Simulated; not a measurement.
Input and command of a plane-wave DFT calculation:

```yaml
crystal:
  lattice:
    - [3.0542564586, 1.7633757885, 5.5984577802]
    - [-3.0542564586, 1.7633757885, 5.5984577802]
    - [0.0, -3.526751577, 5.5984577802]
  atoms:
    - { symbol: C, position: [0.5649, 0.94801, 0.22434], spin: 1.0 }
    - { symbol: C, position: [0.22434, 0.5649, 0.94801], spin: 1.0 }
    - { symbol: C, position: [0.94801, 0.22434, 0.5649], spin: 1.0 }
    - { symbol: C, position: [0.4351, 0.05199, 0.77566], spin: 1.0 }
    - { symbol: C, position: [0.77566, 0.4351, 0.05199], spin: 1.0 }
    - { symbol: C, position: [0.05199, 0.77566, 0.4351], spin: 1.0 }
    - { symbol: Br, position: [0.1459, 0.1459, 0.1459] }
    - { symbol: Br, position: [0.8541, 0.8541, 0.8541] }
    - { symbol: "N", position: [0.35986, 0.35986, 0.35986], spin: 1.0 }
    - { symbol: "N", position: [0.64014, 0.64014, 0.64014], spin: 1.0 }
basis:
  ecutwfc: 420
kpoints:
  mp_grid: { grid: [6, 6, 6] }
hamiltonian:
  xc: pbe
scf:
  occupations: { method: gaussian, width: 0.1 }
  lower_state_search: "off"
output:
  forces: true
  stress: true
  eigenvalues: true
  populations: true
magnetization:
  spin_polarized: true
```

```bash
dft run input.yaml --threads 1 --pin off --max-ram 2560MiB --backend cpu --events-out ev --progress --plain --runs-dir out
```

Processor: Arm Neoverse V1, 1 thread, on a host shared with other jobs.

Task: How long does it run, and how much memory does it take?

Result: About 75 s on 1 thread of Arm Neoverse V1, with other jobs on the host, peak memory 0.67 GiB. It solves 38 bands at 40 k points (the mesh reduced by the symmetry that the task leaves, which can be less than the crystal's) with about 3511 plane waves, in 23 SCF iterations.
